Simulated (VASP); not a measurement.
# Si: elastic tensor from stress against strain

Si, Fd-3m (no. 227), 2 atoms in the cell. R2SCAN, elastic tensor from stress against strain; PAW potentials Si (PBE set).

Geometry: relaxed with this functional; Strain step: 0.005.

## Input

INCAR:
```
SYSTEM = Si
ALGO     = Normal         ! electronic algorithm
EDIFF    = 1E-7           ! SCF threshold, eV
EDIFFG   = -0.002         ! ionic threshold
ENCUT    = 440            ! plane-wave cutoff, eV
IBRION   = 2              ! ionic algorithm
ISIF     = 2              ! what is computed and relaxed
ISMEAR   = 0              ! smearing method
KPAR     = 4            
LASPH    = .TRUE.         ! aspherical terms in the spheres
LCHARG   = .FALSE.        ! write CHGCAR
LMIXTAU  = .TRUE.       
LREAL    = .FALSE.        ! projectors in reciprocal space
LWAVE    = .FALSE.        ! write WAVECAR
METAGGA  = R2SCAN         ! meta-GGA
NELM     = 120            ! most SCF steps
NSW      = 30             ! ionic steps
PREC     = Accurate       ! precision mode
SIGMA    = 0.02           ! smearing width, eV
```

KPOINTS:
```
Automatic mesh
0
Gamma
  12 12 12
  0 0 0
```

POSCAR.step1:
```
Si
 1.0000000000000000
     0.0000000000000000    2.7198523964365084    2.7198523964365084
     2.7062531344543257    0.0000000000000000    2.7198523964365084
     2.7062531344543257    2.7198523964365084    0.0000000000000000
 Si
   2
Direct
  0.5000000000000000  0.5000000000000000  0.5000000000000000
  0.7500000000000000  0.7500000000000000  0.7500000000000001
```

POSCAR.step2:
```
Si
 1.0000000000000000
     0.0000000000000000    2.7198523964365084    2.7198523964365084
     2.7334516584186908    0.0000000000000000    2.7198523964365084
     2.7334516584186908    2.7198523964365084    0.0000000000000000
 Si
   2
Direct
  0.5000000000000000  0.5000000000000000  0.5000000000000000
  0.7500000000000000  0.7500000000000000  0.7500000000000000
```

POSCAR.step3:
```
Si
 1.0000000000000000
     0.0000000000000000    2.7130527654454171    2.7130527654454171
     2.7198523964365084   -0.0067996309910913    2.7198523964365084
     2.7198523964365084    2.7198523964365084   -0.0067996309910913
 Si
   2
Direct
  0.5000000000000001  0.4999999999999999  0.4999999999999999
  0.7500000000000002  0.7499999999999999  0.7499999999999999
```

POSCAR.step4:
```
Si
 1.0000000000000000
     0.0000000000000000    2.7266520274275998    2.7266520274275998
     2.7198523964365084    0.0067996309910913    2.7198523964365084
     2.7198523964365084    2.7198523964365084    0.0067996309910913
 Si
   2
Direct
  0.5000000000000000  0.5000000000000000  0.5000000000000000
  0.7500000000000001  0.7500000000000000  0.7500000000000000
```

Commands (each step's output is kept before the next begins):
```
cat potpaw_PBE.64/Si/POTCAR > POTCAR
cp POSCAR.step1 POSCAR
mpirun -np 4 vasp_std > vasp.out
rm WAVECAR CHG
cp POSCAR.step2 POSCAR
mpirun -np 4 vasp_std > vasp.out
rm WAVECAR CHG
cp POSCAR.step3 POSCAR
mpirun -np 4 vasp_std > vasp.out
rm WAVECAR CHG
cp POSCAR.step4 POSCAR
mpirun -np 4 vasp_std > vasp.out
```

## Result

- Bulk modulus (GPa): 95.6
- Shear modulus (GPa): 69.3
- Lowest eigenvalue of the elastic tensor (GPa): 82.5

Elastic tensor (GPa):

|  | xx | yy | zz | yz | xz | xy |
|---|---|---|---|---|---|---|
| xx | 167.0 | 59.9 | 59.9 | 0.0 | 0.0 | 0.0 |
| yy | 59.9 | 167.0 | 59.9 | 0.0 | 0.0 | 0.0 |
| zz | 59.9 | 59.9 | 167.0 | 0.0 | 0.0 | 0.0 |
| yz | 0.0 | 0.0 | 0.0 | 82.5 | 0.0 | 0.0 |
| xz | 0.0 | 0.0 | 0.0 | 0.0 | 82.5 | 0.0 |
| xy | 0.0 | 0.0 | 0.0 | 0.0 | 0.0 | 82.5 |

Limits: the cell was relaxed beforehand at a higher cutoff and on a dense mesh; whether these settings would do for relaxing it wasn't tried.

VASP 6.6.1 took 388 s on 4 cores (Intel Xeon Platinum 8259CL @ 2.50GHz (Skylake/Cascade Lake)), a shared host.
